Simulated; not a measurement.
## CsCl-type YbSi

Computed with an electronic-structure code (plane waves, PAW, 420 eV cutoff): PBE, scalar-relativistic, no spin polarisation, 10×10×10 k-mesh, Gaussian smearing of 0.05 eV; PAW files: the program's generated set soft_2.

```
CELL_PARAMETERS angstrom
3.49588 0.00000 0.00000
0.00000 3.49588 0.00000
0.00000 0.00000 3.49588
ATOMIC_POSITIONS crystal
Yb 0.00000 0.00000 0.00000
Si 0.50000 0.50000 0.50000
```

The cell came from substitution into a structure type; no database entry of this phase was matched, which doesn't show that none exists.

The run above is the reference. The same cell was run again with other input settings; several of them aren't fit for production, so the rows show the settings' effect and aren't properties of the material.

```tsv
keys changed	outcome	ΔE (meV/atom)	P (GPa)	gap on the mesh (eV)	cell moment (μB)	largest force component (eV/Å)	SCF iterations	rough core-seconds	new warnings
none (reference)	converged	0.0	0.0	metal	–	0.000	–	–	–
scf.initial_density.chi_scale: 0.3; basis.ecutwfc: 420 → "500 eV"; crystal.symmetry: {"detect": false}	converged	-0.6	0.0	metal	–	0.000	9	90	–
basis.ecutwfc: 420 → "18.4 Ry"	converged	706.1	3.4	metal	–	0.000	8	1.6	cutoff below recommended
scf.occupations.method: "gaussian" → "methfessel_paxton"; scf.occupations.width: 0.05 → 0.15; scf.n_extra_bands: 4	converged	-0.8	-0.1	metal	–	0.000	10	3	–
basis.ecutwfc: 420 → "250 eV"	converged	717.4	3.4	metal	–	0.000	8	2.1	cutoff below recommended
scf.mixing.algorithm: "broyden"; scf.mixing.beta: 0.1; hamiltonian.xc: "pbe" → "rpbe"; kpoints.mp_grid.grid: [10, 10, 10] → [12, 12, 12]	converged	–	2.1	metal	–	0.000	14	6	–
hamiltonian.pseudopotentials: {"kind": "nc", "accuracy": "standard"}; scf.lower_state_search: "off"	refused	–	–	–	–	–	0	0.1	–
kpoints.mp_grid.grid: [10, 10, 10] → [3, 3, 3]; scf.convergence.dr2_threshold: 1e-08	converged	-159.2	2.2	metal	–	0.000	10	0.8	stress scf threshold loose
```

ΔE is the energy with the smearing extrapolated to zero. It is left out where the change alters the Hamiltonian or the spin treatment. The varied runs start from atomic densities (corrected by the program's trained start where that serves), with the default search for lower states unless a row changes it.

(1) What happens with these changes: hamiltonian.xc: "pbe" → "pbesol"; hamiltonian.hubbard: {"sites": [{"species": "Yb", "l": "f", "u_eff": 5.0}], "double_counting": "amf"}?

Answer:

(1) outcome converged, P (GPa) -3.8, gap on the mesh (eV) metal, largest force component (eV/Å) 0.000, SCF iterations 13, rough core-seconds 6, new warnings filled band counts differ across k points.

1 further run (cut off, refused for memory, with changed atoms or starts, or in doubt) is left out.

Of the reference: Without a U the 4f levels of Yb lie too near the Fermi level, so their share of the states there, and what hangs on it, is overstated. Scalar-relativistic only: spin–orbit splittings of the heavy atoms' levels are missing. Spin polarisation wasn't allowed in this run, so with an open shell this may not be the ground state.

Hardware used for the timed runs behind this: 2 threads of Arm Neoverse V1. The hosts were shared with other jobs. The program was a development build.
